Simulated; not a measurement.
# Relaxing Pt2W

Level of theory: DFT PBE, scalar-relativistic, plane waves, PAW.

Pt2W was placed on the sites of a reported Cr2B cell (I4/mcm, No. 140), with W in place of B, Pt in place of Cr, at a guessed volume.

The final relaxation ran on this input, with the default PAW datasets:

```yaml
crystal:
  lattice:
    - [-3.1257820626, 3.1257820626, 2.5893078495]
    - [3.1257820626, -3.1257820626, 2.5893078495]
    - [3.1257820626, 3.1257820626, -2.5893078495]
  atoms:
    - { symbol: Pt, position: [0.6446480064, 0.1446480064, 0.7892960128] }
    - { symbol: Pt, position: [0.1446480064, 0.3553519936, 0.5] }
    - { symbol: Pt, position: [0.3553519936, 0.8553519936, 0.2107039872] }
    - { symbol: Pt, position: [0.8553519936, 0.6446480064, 0.5] }
    - { symbol: W, position: [0.25, 0.25, 0.0] }
    - { symbol: W, position: [0.75, 0.75, 0.0] }
basis:
  ecutwfc: 420
kpoints:
  mp_grid: { grid: [10, 10, 10] }
hamiltonian:
  xc: pbe
scf:
  occupations: { method: gaussian, width: 0.1 }
output:
  forces: true
  stress: true
  eigenvalues: true
relax:
  adjacent_minimum: "off"
  f_tol: 0.01
  max_steps: 80
  cell: { stress_tol: 0.05 }
```

It can be run as:

```bash
dft run input.yaml --threads 1 --pin off --backend cpu --events-out ev --progress --plain --runs-dir out  # memory cap (--max-ram) not shown
```

End of the output:

```
SCF converged after 9 iterations
Free energy (F): -70860.798086 eV
Harris-Foulkes:  -70860.798086 eV  (|F-HF|=2.91e-11)
Internal energy: -70860.765837 eV  (E = F + TS)
E sigma→0 (E₀):  -70860.781961 eV
Entropy (-TS):   -0.032249 eV (-5.375 meV/atom)
Fermi energy:    20.883640 eV
--- Per-component energies (eV) ---
  E_band       = -919.071310
  E_kinetic    = 3449.253745
  E_local      = -7998.277784  (includes V_loc(G=0)·N_el)
  E_nonlocal   = 801.278262
  E_hartree    = 2961.432750
  E_xc         = -1579.610027
  E_vxc        = -1686.970992  (∫ρ·V_xc dr)
  E_paw        = -54942.110051  (= ΣΔE_a)
  E_vpaw       = -1407.220712  (= ΣTr[D̂ρ^β])
  E_aug_tail   = 0.000672  (compensation charges beyond the density's cutoff)
  E_ewald      = -13552.733401
  E_smearing   = -0.032249  (= −TS)
  E_closure    =  0.000000  (closes the sum)
  Σ components = -70860.798086   (vs F -70860.798086, Δ=0.00e0)
--- Forces (eV/Å), atoms counted from 1 ---
  atom   1  Pt     0.00424754     0.00424754     0.00000000
  atom   2  Pt    -0.00424754     0.00424754     0.00000000
  atom   3  Pt    -0.00424754    -0.00424754     0.00000000
  atom   4  Pt     0.00424754    -0.00424754     0.00000000
  atom   5  W      0.00000000     0.00000000     0.00000000
  atom   6  W      0.00000000     0.00000000     0.00000000
  max |Σ_I F_I| component: 6.94e-18 eV/Å
--- Stress (GPa, compression-positive) ---
        0.026546       0.000000       0.000000
        0.000000       0.026546       0.000000
        0.000000       0.000000      -0.043216
  P = ⅓ Tr σ = 0.0033 GPa (0.033 kbar)
--- Relaxed structure (4 steps of the walk, 4 accepted, 1 SCFs on fresh bases) ---
  F+E_penalty+E_count = -70860.79808616 eV   max|allowed force component| = 4.248e-3 eV/Å   (the final SCF, on the basis selected at the relaxed cell)
  cell:  # Å, volume = 100.9782 Å³
    - [-3.131217, 3.131217, 2.574786]
    - [3.131217, -3.131217, 2.574786]
    - [3.131217, 3.131217, -2.574786]
  atoms:
    - { symbol: Pt, position: [0.644337, 0.144337, 0.788674] }
    - { symbol: Pt, position: [0.144337, 0.355663, 0.5] }
    - { symbol: Pt, position: [0.355663, 0.855663, 0.211326] }
    - { symbol: Pt, position: [0.855663, 0.644337, 0.5] }
    - { symbol: W, position: [0.25, 0.25, 0.000000] }
    - { symbol: W, position: [0.75, 0.75, 0.000000] }
```

Total energies depend on the potentials used, so only differences within one code and one set of settings carry meaning.

The result has space group I4/mcm (No. 140). Around Pt lie 1 Pt at 2.56 Å and 4 W at 2.73 Å; around W lie 2 W at 2.57 Å and 8 Pt at 2.73 Å.

Against the elements it lies at 0.16 eV/atom. Formation energies are uncorrected and refer to the elements' standard structures at the same level.

The k mesh leaves about 4 meV/atom of noise in metals. Spin–orbit coupling is left out.

A structure relaxed within its symmetry needn't be a true minimum.

Cost: 5 timed runs behind this took 3.5 s to 2.8 min of wall time each (median 8.2 s), on one thread (processor not recorded). Of these: PBE single point, 8.2 s; PBE cell relaxation (2 runs), 32 s to 2.8 min each. The times give a sense of scale, and aren't a controlled comparison. The program was a development build.
